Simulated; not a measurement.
The calculation used DFT PBE, scalar-relativistic, plane waves, PAW. All cells share a 420 eV cutoff and Γ-centred k meshes spaced at most about 0.3 Å⁻¹ (about 0.25 or finer for metals, 2π included). No spin polarisation in the final relaxations.

All energies are static (0 K, no zero-point motion). All come from trial cells, and lower structures may exist.

Question: Order these relaxed structures of Al₃Ni by energy, lowest first, with the energy over the lowest of them.
A.

```
Al Ni
1.0
     4.23703    2.44625    0.92873
    -4.23703    2.44625    0.92873
     0.00000   -4.89250    0.92873
Al Ni
3 1
Direct
  0.50000 0.00000 0.50000
  0.50000 0.50000 0.00000
  0.00000 0.50000 0.50000
  0.00000 0.00000 0.00000
```

B.

```
Al Ni
1.0
    -1.91878    1.91878    3.86964
     1.91878   -1.91878    3.86964
     1.91878    1.91878   -3.86964
Al Ni
3 1
Direct
  0.25000 0.75000 0.50000
  0.00000 0.00000 0.00000
  0.75000 0.25000 0.50000
  0.50000 0.50000 0.00000
```

Answer: B (0 meV/atom), A (144 meV/atom). Forms: B TiAl3 (D0_22) type, I4/mmm; A Al and Ni ordered on bcc sites, R-3m. Counting all near atoms (those within 1.25 times the shortest distance at each site; a plus sign parts nearer from farther groups): B has Al 12, Ni 12; A has Al 8+6, Ni 8+6.

Trial moments died out on the coarse mesh in I4/mmm and R-3m; another magnetic start might hold. Cells relaxed within their symmetry can be saddle points. Some candidate types were left out of the draw beforehand, so a known form may be missing.

Wall-clock times with 4 atoms in the input, where recorded: PBE single point (2 runs), 16 to 23 s each; PBE cell relaxation (2 runs), 3.2 to 10 min each. They ran on one thread of Intel Xeon at 2.5 GHz (Skylake/Cascade Lake). Launch command: `dft run input.yaml --threads 1 --pin off --max-ram 2560MiB --backend cpu --events-out ev --progress --plain --runs-dir out`. Each time covers all that its run computed. The hosts were shared, and the program was a development build.
